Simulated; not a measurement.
The elements of this relaxed trial crystal are hidden behind letters.

```
lattice vectors (Å)
   6.8919    0.0000    0.0000
   0.0000    6.8919    0.0000
   0.0000    0.0000    2.7673
fractional positions
X 0.0000 0.0000 0.0000
X 0.5000 0.5000 0.5000
Z 0.2661 0.2661 0.0000
Z 0.2339 0.7661 0.5000
Z 0.7339 0.7339 0.0000
Z 0.7661 0.2339 0.5000
```

Method: DFT PBE, scalar-relativistic, plane waves, PAW. Settings of the last relaxation (6-atom cell): 420 eV, 6×6×14 k points, Gaussian smearing of 0.10 eV, collinear spin.

```
Space group                               : P4_2/mnm (No. 136)
Conventional cell                         : a = 6.892 Å, c = 2.767 Å
Volume per atom                           : 21.91 Å³
Density                                   : 4.88 g/cm³
Energy over the elements                  : +0.12 eV/atom
Gap on the 6×6×14 mesh of the 6-atom cell : 0 eV (a metal)
Net moment per atom                       : 0.00 μB
```

Energies are uncorrected and count from the elements' standard states at the same level.

Q: X is a d-block element of period 4 and Z is a p-block element of period 4. Which elements are they?

A: X = Ti, Z = Ge, so the formula is TiGe2. Density times volume gives a mean mass of 4.88 × 21.91/1.6605 = 64.4 u per atom, and this set has 64.4 u. Among the elements that the hints allow, noble gases aside, only these give it. Ti is surrounded by 6 Ge at 2.59–2.67 Å and 2 Ti at 2.77 Å; around Ge lie 3 Ti at 2.59–2.67 Å and 2 Ge at 2.77 Å.

Symmetry constrained the relaxation, so the result can be a saddle point. Another cell of TiGe2 relaxed alike but without spin, in P4/mmm, lies 0.43 eV/atom lower, so this cell isn't the stable form at this level.

Wall time of the runs, where recorded: PBE single point (2 runs, 6 atoms), 7.3 to 42 s each; PBE cell relaxation (3 runs, 3 to 6 atoms), 61 s to 6.9 min each. They ran on one thread of Arm Neoverse V1. Launch command: `dft run input.yaml --threads 1 --pin off --max-ram 2560MiB --backend cpu --events-out ev --progress --plain --runs-dir out`. This isn't a like-for-like benchmark. The hosts were shared with other jobs. The program was a development build.
